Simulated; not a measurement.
Level of theory: DFT PBE, scalar-relativistic, plane waves, PAW. All cells share a 420 eV cutoff and Γ-centred k meshes spaced at most about 0.3 Å⁻¹ (about 0.25 or finer for metals, 2π included). No spin polarisation.

All energies are static (0 K, no zero-point motion).

Question: Order these relaxed structures of Sb₃S₂ by energy, lowest first, with the energy over the lowest of them.
A. Space group Pm-3m (No. 221), cubic, a = 5.203 Å. Sb has 2 S at 2.60 Å, 4 S at 3.68 Å and 8 Sb at 3.68 Å; S on its first site is surrounded by 12 Sb at 3.68 Å (long against the sum of covalent radii); S on its second site is surrounded by 6 Sb at 2.60 Å.
B. Space group R-3m (No. 166), trigonal, a = 4.042 Å, c = 28.030 Å. Around Sb on a site of symmetry -3m lie 6 S at 2.78 Å; Sb on a site of symmetry 3m is surrounded by 3 Sb at 2.88 Å and 3 S at 3.29 Å; S has 3 Sb at 2.78 Å and 3 Sb at 3.29 Å.
C. Space group R-3m (No. 166), trigonal, a = 8.559 Å, c = 6.701 Å. Around Sb lie 2 S at 2.63 Å; S has 3 Sb at 2.63 Å and 1 S at 2.68 Å.

Answer: B (0 meV/atom), C (167 meV/atom), A (858 meV/atom). Forms: B anti-tetradymite type, R-3m; C R-3m; A Pm-3m. Counting S atoms around Sb (those within 1.25 times the shortest such distance or 1.15 times the sum of covalent radii, 1.27 where that leaves under three; the shortest distance is added where it exceeds 1.18 times the sum of covalent radii; a slash parts the counts of unlike sites): B has Sb 3 from 3.3 Å/6; C has Sb 2; A has Sb 2. B holds Sb–Sb nets (shortest 2.88 Å) (bonds between like non-metal atoms; other contacts aren't counted). All come from invented guesses.

These runs have no spin–orbit coupling, which can matter for Sb. In R-3m at 26.4 Å³/atom, R-3m at 28.3 Å³/atom, Pm-3m an odd number of electrons in the primitive cell allows no gap without spin; a larger cell or a magnetic state could open one. S stands nearly free of neighbours here, and without spin polarisation the energy of such atoms comes out too high. Cells relaxed within their symmetry can be saddle points. Some candidate types were left out of the draw beforehand, so a known form may be missing.
